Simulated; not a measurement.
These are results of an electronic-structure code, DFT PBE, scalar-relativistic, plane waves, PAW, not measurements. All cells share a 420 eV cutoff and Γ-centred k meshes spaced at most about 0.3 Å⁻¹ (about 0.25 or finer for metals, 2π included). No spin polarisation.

These are static total energies at zero pressure.

Question: Which of these relaxed structures of Ca3SiN is the lowest in energy?
A.

Space group P-62m (No. 189). a = 6.936 Å, b = 6.936 Å, c = 3.789 Å, α = 90.00°, β = 90.00°, γ = 120.00°
| atom | site | symmetry | x | y | z |
| --- | --- | --- | --- | --- | --- |
| Ca | 3f | m2m | 0.3297 | 0.0000 | 0.0000 |
| Si | 1b | -62m | 0.0000 | 0.0000 | 0.5000 |
| N | 1a | -62m | 0.0000 | 0.0000 | 0.0000 |

B.

Space group P4mm (No. 99). a = 4.474 Å, b = 4.474 Å, c = 7.535 Å, α = 90.00°, β = 90.00°, γ = 90.00°
```csv
atom,site,symmetry,x,y,z
Ca,1b,4mm,0.5000,0.5000,0.9523
Ca,2c,2mm.,0.5000,0.0000,0.3360
Si,1b,4mm,0.5000,0.5000,0.5919
N,1a,4mm,0.0000,0.0000,0.2082
```

Answer: A. The other, B, lies 260 meV/atom higher. Counting Ca or Si atoms around N (for each partner element, those within 1.25 times its shortest distance or 1.15 times the sum of covalent radii, where it is the nearest in units of that sum or under 1.3): A has N 5; B has N 4. Both come from invented guesses. The lowest form computed isn't among them: it has the antiperovskite type, space group Pm-3m (No. 221), 22.1 Å³/atom and lies 0.53 eV/atom below the best shown.

A magnetic state wasn't ruled out in cells without spin, among them P-62m, P4mm. Cells relaxed within their symmetry can be saddle points. Some candidate types were left out of the draw beforehand, so a known form may be missing.
